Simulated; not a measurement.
Method: DFT PBE, scalar-relativistic, plane waves, PAW. All cells share a 420 eV cutoff and Γ-centred k meshes spaced about 0.3 Å⁻¹ or finer (0.25 for metals, 2π included). No spin polarisation in the final relaxations.

Temperature and zero-point effects are left out. All come from trial cells, and lower structures may exist.

**Question.** Which of these relaxed structures of InTe4 is the lowest in energy?
A.

```
In Te
1.0
     2.22322    1.28358    9.34729
    -2.22322    1.28358    9.34729
     0.00000   -2.56716    9.34729
In Te
1 4
Direct
  0.00000 0.00000 0.00000
  0.39548 0.39548 0.39548
  0.80209 0.80209 0.80209
  0.60452 0.60452 0.60452
  0.19791 0.19791 0.19791
```

B.

```
In Te
1.0
     6.33269    0.00000    0.00000
     0.00000    6.33269    0.00000
     0.00000    0.00000    8.22108
In Te
2 8
Cartesian
  0.0000 0.0000 6.1658
  0.0000 0.0000 2.0553
  5.1460 2.2673 4.1105
  1.1867 2.2673 0.0000
  2.2673 5.1460 0.0000
  1.1867 4.0654 4.1105
  2.2673 1.1867 4.1105
  4.0654 5.1460 4.1105
  4.0654 1.1867 0.0000
  5.1460 4.0654 0.0000
```

C.

```
In Te
1.0
     8.83630    0.00000    0.00000
     0.00000    8.83630    0.00000
     0.00000    0.00000    4.98721
In Te
2 8
Cartesian
  0.0000 0.0000 0.0000
  4.4181 4.4181 0.0000
  4.4181 2.1903 2.9293
  4.4181 6.6460 2.9293
  2.2278 0.0000 2.9293
  6.6085 0.0000 2.9293
  0.0000 6.6085 2.0579
  0.0000 2.2278 2.0579
  2.1903 4.4181 2.0579
  6.6460 4.4181 2.0579
```

D.

```
In Te
1.0
     6.56242    0.00000    0.00000
     0.00000    6.56242    0.00000
     0.00000    0.00000    8.05833
In Te
2 8
Cartesian
  0.0000 0.0000 0.0000
  3.2812 3.2812 0.0000
  2.3038 5.5850 6.0568
  4.2586 0.9774 6.0568
  5.5850 4.2586 6.0568
  0.9774 2.3038 6.0568
  5.5850 2.3038 2.0016
  0.9774 4.2586 2.0016
  2.3038 0.9774 2.0016
  4.2586 5.5850 2.0016
```

**Answer.** A. It has space group R-3m (No. 166); the next, C, with space group P4/nmm (No. 129), lies 66 meV/atom higher. Counting Te atoms around In (those within 1.25 times the shortest such distance or 1.15 times the sum of covalent radii; a plus sign parts nearer from farther groups), the lowest has In 6 and the next has In 4+4.

For metals, differences of a few meV/atom aren't resolved. Weakly bound directions are ill-defined at this level, which has no dispersion term (P4/nbm), and this can change margins and order among such cells. These runs have no spin–orbit coupling, which can matter for Te. In R-3m an odd number of electrons in the primitive cell allows no gap without spin; a larger cell or a magnetic state could open one. A magnetic state wasn't ruled out in cells without spin, among them R-3m. Cells relaxed within their symmetry can be saddle points. Some structure types and database cells were kept out of the candidates from the start, so a known form may be missing.

Timing: 8 of the runs behind this (PBE cell relaxation; inputs of 5 to 10 atoms) took 33 s to 11 min of wall time each (median 4.5 min), on one thread of Intel Xeon at 2.7 GHz. Launch command: `dft run input.yaml --threads 1 --pin off --max-ram 2560MiB --backend cpu --events-out ev --progress --plain --runs-dir out`. The hosts were shared, and the program was a development build.
